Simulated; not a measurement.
All numbers below come from DFT PBE, scalar-relativistic, plane waves, PAW. All cells share a 420 eV cutoff and Γ-centred k meshes spaced at most about 0.3 Å⁻¹ (2π included). No spin polarisation.

All energies are static (0 K, no zero-point motion).

Compare these two cells of ZnCd3Se2S2, each relaxed at this level.

A.

```cif
data_structure
_symmetry_space_group_name_H-M 'Cmm2'
_symmetry_Int_Tables_number 35
_cell_length_a 8.3705
_cell_length_b 8.4278
_cell_length_c 5.9405
_cell_angle_alpha 90.000
_cell_angle_beta 90.000
_cell_angle_gamma 90.000
_cell_volume 419.08
loop_
_atom_site_label
_atom_site_type_symbol
_atom_site_symmetry_multiplicity
_atom_site_Wyckoff_symbol
_atom_site_fract_x
_atom_site_fract_y
_atom_site_fract_z
_atom_site_occupancy
Zn1 Zn 2 a 0.00000 0.00000 0.98450 1
Cd1 Cd 4 c 0.25000 0.75000 0.51292 1
Cd2 Cd 2 b 0.50000 0.00000 0.99206 1
Se1 Se 4 e 0.50000 0.26296 0.23691 1
S1 S 4 d 0.23759 0.00000 0.76189 1
```

B.

```cif
data_structure
_symmetry_space_group_name_H-M 'Fmm2'
_symmetry_Int_Tables_number 42
_cell_length_a 8.3766
_cell_length_b 8.4331
_cell_length_c 11.8600
_cell_angle_alpha 90.000
_cell_angle_beta 90.000
_cell_angle_gamma 90.000
_cell_volume 837.79
loop_
_atom_site_label
_atom_site_type_symbol
_atom_site_symmetry_multiplicity
_atom_site_Wyckoff_symbol
_atom_site_fract_x
_atom_site_fract_y
_atom_site_fract_z
_atom_site_occupancy
Zn1 Zn 4 a 0.00000 0.00000 0.99208 1
Cd1 Cd 8 b 0.25000 0.25000 0.75643 1
Cd2 Cd 4 a 0.50000 0.00000 0.99630 1
Se1 Se 8 c 0.00000 0.26463 0.61858 1
S1 S 8 d 0.23615 0.00000 0.88080 1
```

Question: Which would you expect to be lower, and how large is the difference?

Answer: B is lower, by 4 meV/atom. A has space group Cmm2 (No. 35), 26.2 Å³/atom and a gap of 0.82 eV on its mesh; B has space group Fmm2 (No. 42), 26.2 Å³/atom and a gap of 0.81 eV. Counting S or Se atoms around Cd and Zn (for each partner element, those within 1.25 times its shortest distance or 1.15 times the sum of covalent radii, where it is the nearest in units of that sum or under 1.3), A and B both have Zn 4, Cd 4. Both come from invented guesses. The lowest form computed isn't among them: it has space group Pmn2_1 (No. 31), 26.2 Å³/atom and lies 7 meV/atom below the best shown.

Kohn–Sham gaps at this level usually fall short of measured ones. Cells relaxed within their symmetry can be saddle points. Some candidate types were left out of the draw beforehand, so a known form may be missing.
